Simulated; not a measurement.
Method: DFT PBE, scalar-relativistic, plane waves, PAW. All cells share a 420 eV cutoff and Γ-centred k meshes spaced at most about 0.3 Å⁻¹ (about 0.25 or finer for metals, 2π included). No spin polarisation.

These are static total energies at zero pressure.

Problem. Which of these relaxed structures of Sr₅AlO₂ is the lowest in energy?
A.

```
Sr Al O
1.0
     2.60777   -7.84415    0.00000
     2.60777    7.84415    0.00000
     0.00000    0.00000    5.35749
Sr Al O
5 1 2
Direct
  0.83104 0.16896 0.50000
  0.16896 0.83104 0.50000
  0.35472 0.64528 0.00000
  0.64528 0.35472 0.00000
  0.50000 0.50000 0.50000
  0.00000 0.00000 0.00000
  0.66447 0.33553 0.50000
  0.33553 0.66447 0.50000
```

B.

```
Sr Al O
1.0
    -4.87639    4.87639    3.22808
     4.87639   -4.87639    3.22808
     4.87639    4.87639   -3.22808
Sr Al O
5 1 2
Direct
  0.07623 0.66248 0.73871
  0.66248 0.92377 0.58625
  0.33752 0.07623 0.41375
  0.92377 0.33752 0.26129
  0.50000 0.50000 0.00000
  0.00000 0.00000 0.00000
  0.25000 0.75000 0.50000
  0.75000 0.25000 0.50000
```

C.

```
Sr Al O
1.0
     3.84092    0.00000    0.00000
    -1.92046    3.32634    0.00000
     0.00000    0.00000   18.28300
Sr Al O
5 1 2
Direct
  0.00000 0.00000 0.50000
  0.66667 0.33333 0.33935
  0.33333 0.66667 0.66065
  0.66667 0.33333 0.86384
  0.33333 0.66667 0.13616
  0.00000 0.00000 0.00000
  0.66667 0.33333 0.58069
  0.33333 0.66667 0.41931
```

Solution. A. The next of these, B, lies 28 meV/atom higher. Forms: A Cmmm; B I4/m; C P-3m1. Counting Al or Sr atoms around O (for each partner element, those within 1.25 times its shortest distance or 1.15 times the sum of covalent radii, where it is the nearest in units of that sum or under 1.3): A has O 6; B has O 4; C has O 6. All come from invented guesses.

The k mesh leaves some 4 meV/atom of noise in the energy of each metallic cell. In Cmmm, I4/m, P-3m1 an odd number of electrons in the primitive cell allows no gap without spin; a larger cell or a magnetic state could open one. A magnetic state wasn't ruled out in cells without spin, among them Cmmm, I4/m, P-3m1. Cells relaxed within their symmetry can be saddle points. Some types were kept out of the candidates beforehand, so the set may lack a known form.
